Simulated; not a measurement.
A free-standing honeycomb monolayer of CdO, relaxed with r2SCAN, was run in a PAW code under altered settings. All numbers are computed, without spin polarisation but where a row says otherwise.

```yaml
crystal:
  lattice:
    - [3.63261, 0.00000, 0.00000]
    - [-1.81630, 3.14593, 0.00000]
    - [0.00000, 0.00000, 24.60000]
  atoms:
    - { symbol: Cd, position: [0.33333, 0.66667, 0.33333] }
    - { symbol: O, position: [0.66667, 0.33333, 0.33333] }
```
Two periodic directions, a and b.

The base run's other keys:
```yaml
crystal:
  periodic: [true, true, false]
kpoints:
  mp_grid: { grid: [6, 6, 1] }
hamiltonian:
  xc: hse06
scf:
  occupations: { method: fixed }
  n_extra_bands: 4
```

It takes 14 iterations with 5399 plane waves at 420 eV and 7 k points, and leaves a mean stress of -0.09 N/m. The gap over this mesh is 2.056 eV. It ran on 4 threads of Arm Neoverse N1 (shared host).

Outcomes, with energy and stress as changes against the base:
```csv
setting,outcome,ΔF (meV/atom),Δ mean stress (N/m),gap on the mesh (eV),iterations,wall time
"PBE hybrid, exx coeff 0.3, omega 0.1 1/Å",converged,–,-0.3,2.735,17,80 s
"PBE hybrid, exx coeff 0.4, omega 0.3 1/Å",converged,–,-0.5,2.521,17,79 s
basis.ecutwfc: 250,"converged, warned",+1569,-0.9,2.096,15,24 s
```
A dash marks a value that wasn't obtained or can't be compared. Stress is positive in compression. The base took 75 s.

- PBE hybrid, exx coeff 0.3, omega 0.1 1/Å. That is 30 % exact exchange, screened with ω = 0.1 1/Å, against HSE06's 25 % screened at 0.208 1/Å. The mean stress moves by -0.3 N/m and the gap on the mesh by +0.679 eV (to 2.735). Totals of different functionals aren't comparable. The program warns that on this mesh the truncation of the exchange isn't bounded, so part of the change can be an error of the mesh.
- PBE hybrid, exx coeff 0.4, omega 0.3 1/Å. That is 40 % exact exchange, screened with ω = 0.3 1/Å, against HSE06's 25 % screened at 0.208 1/Å. The mean stress moves by -0.5 N/m and the gap on the mesh by +0.465 eV (to 2.521). Totals of different functionals aren't comparable.
- basis.ecutwfc: 250. 2559 plane waves in place of 5399. The free energy moves by +1569 meV an atom, the mean stress by -0.9 N/m and the gap on the mesh by +0.040 eV (to 2.096). The basis is too small: these are errors of the cutoff. Warned: cutoff below recommended.

Spin-orbit coupling is left out.

The stress of a hybrid is loosely converged in these runs.

The meshes of the hybrids are coarse, so their gaps aren't converged to the digits shown.
